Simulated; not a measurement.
A plane-wave run on LuSb$_{3}$

Input file of the program:

```yaml
crystal:
  lattice:
    - [4.44982556, -0.02583898, -0.0122426]
    - [-0.02583898, 4.50949889, 0.0275504]
    - [-0.0122426, 0.0275504, 4.47172949]
  atoms:
    - { symbol: Sb, position: [0.056719, 0.533289, 0.452129] }
    - { symbol: Sb, position: [0.409027, 0.005575, 0.497742] }
    - { symbol: Sb, position: [0.457554, 0.438002, 0.998007] }
    - { symbol: Lu, position: [0.013932, 0.979066, 0.982492] }
kpoints:
  mp_grid: { grid: [4, 4, 4], shift: [0.5, 0.0, 0.0] }
magnetization:
  noncollinear: true
  spin_orbit: true
scf:
  occupations: { method: fermi_dirac }
  lower_state_search: "off"
  max_iter: 200
hamiltonian:
  pseudopotentials: { kind: paw_fr }
  xc: pbe
basis:
  ecutwfc: 420
  fft_grid_basis: typed
output:
  forces: true
  stress: true
  eigenvalues: true
  bader: true
  populations: true
  elf: true
  write_potential: true
  volumetric_format: npy
  dos:
    e_range: [-12, 8]
    de: 0.05
    projected: { site_lists: { Lu: [Lu], Sb: [Sb] } }
    method: { smearing: { sigma: 0.1, scheme: gaussian } }
checkpoint:
  read: saved_state
```

The saved state is an earlier solution for the same cell, perhaps on another mesh. The state carries no moments; the state need not be the lowest.

Excerpt of what it printed:

```
Magnetization: |M| = 0.0000 μB,  M = (+0.0000, +0.0000, +0.0000) μB
Absolute magnetization: 0.0000 μB (∫|m|)
  site 0: m = (+0.0000, +0.0000, +0.0000) μB, |m| = 0.0000 μB  (R = 1.09 Å)
  site 1: m = (+0.0000, +0.0000, +0.0000) μB, |m| = 0.0000 μB  (R = 1.09 Å)
  site 2: m = (+0.0000, +0.0000, +0.0000) μB, |m| = 0.0000 μB  (R = 1.13 Å)
  site 3: m = (+0.0000, +0.0000, +0.0000) μB, |m| = 0.0000 μB  (R = 1.15 Å)
Free energy (F): -34208.6272 eV
Harris-Foulkes:  -34208.6272 eV  (|F-HF|=1.58e-8)
Internal energy: -34208.5444 eV  (E = F + TS)
E sigma→0 (E₀):  -34208.5858 eV
Entropy (-TS):   -0.0828 eV (-20.700 meV/atom)
Fermi energy:    15.9967 eV
--- Per-component energies (eV) ---
  E_band       = -219.3833
  E_kinetic    = 1062.5531
  E_local      = -10843.4882  (includes V_loc(G=0)·N_el)
  E_nonlocal   = 1667.1195
  E_hartree    = 4795.4403
  E_xc         = -643.4340
  E_vxc        = -560.2618  (∫ρ·V_xc dr)
  E_paw        = -21128.0993  (= ΣΔE_a)
  E_vpaw       = -1136.1774  (= ΣTr[D̂ρ^β])
  E_aug_tail   = 0.0000  (compensation charges beyond the density's cutoff)
  E_ewald      = -9118.6358
  E_smearing   = -0.0828  (= −TS)
--- Forces (eV/Å), atoms counted from 1 ---
  atom   1  Sb    -3.8932    -1.3521     1.1968
  atom   2  Sb     3.9774     0.3912     0.0161
  atom   3  Sb     2.5582     1.2099    -0.9232
  atom   4  Lu    -2.6426    -0.2491    -0.2897
--- Stress (GPa, compression-positive) ---
       22.4620       4.5310      -1.5460
        4.5310      28.7355       0.6207
       -1.5460       0.6207      28.7389
  P = ⅓ Tr σ = 26.6455 GPa (266.455 kbar)
--- Löwdin populations: 4 sites ---
  site symbol       q [e]
     0     Sb     14.8528
     1     Sb     14.8365
     2     Sb     14.8687
     3     Lu     25.1858
  spilling = 0.0037 (of n_electrons = 70.0000)
```

Total energies depend on the potentials used, so only differences within one code and one set of settings carry meaning.

Origin: a known structure type with other elements, at an estimated volume, so it need not be a known compound. Caveats: the k mesh is coarse if the cell is a metal; atoms or cell far from equilibrium.

The run behind this (4 atoms in its input) took 41 s of wall time on 2 threads (processor not recorded). The program was a development build.
